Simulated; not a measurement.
# SrH4N2: ¹⁴N nuclear quadrupole resonance

Cell: an entry of the Crystallography Open Database (COD), its atoms then relaxed with PBE in this cell.

```cif
data_SrH4N2
_symmetry_space_group_name_H-M 'I4_1/amd:1'
_symmetry_Int_Tables_number 141
_cell_length_a 5.4510
_cell_length_b 5.4510
_cell_length_c 10.9100
_cell_angle_alpha 90.000
_cell_angle_beta 90.000
_cell_angle_gamma 90.000
loop_
_atom_site_label
_atom_site_type_symbol
_atom_site_symmetry_multiplicity
_atom_site_Wyckoff_symbol
_atom_site_fract_x
_atom_site_fract_y
_atom_site_fract_z
Sr Sr 4 a 0.0000 0.0000 0.0000
H H 16 h 0.0000 0.1484 0.7028
N N 8 e 0.0000 0.0000 0.2388
```

One atom of each set is listed; the run and its k-mesh use a cell of 14 atoms with edges of 6.68, 6.68, 6.68 Å.

Level of theory: DFT, PBEsol, plane waves and PAW, scalar-relativistic, 420 eV cutoff, Γ-centred 7×7×7 k-points, Fermi–Dirac smearing 0.02 eV.

¹⁴N: I = 1, Q = 20.44 mb (year-2017 value). Static lattice, zero field.

(1) Predict the zero-field ¹⁴N lines of each site.

Results:

(1) For I = 1 the lines are ν± = (3/4)|C_Q|(1 ± η/3) and ν₀ = |C_Q|η/2.

| site | atoms | V_zz (10²¹ V/m²) | C_Q (MHz) | η | line frequencies (MHz) |
| --- | --- | --- | --- | --- | --- |
| N | 4 | -7.01 | -3.46 | 0.82 | 1.41, 1.89, 3.30 |

Run time: the run behind this (14 atoms in its input) took 18 s on one thread of Arm Neoverse V2. Launch command: `dft run input.yaml --threads 1 --pin off --max-ram 2560MiB --backend cpu --events-out ev --progress --plain --runs-dir out`. The host was shared, so the time is rough. The program was a development build.
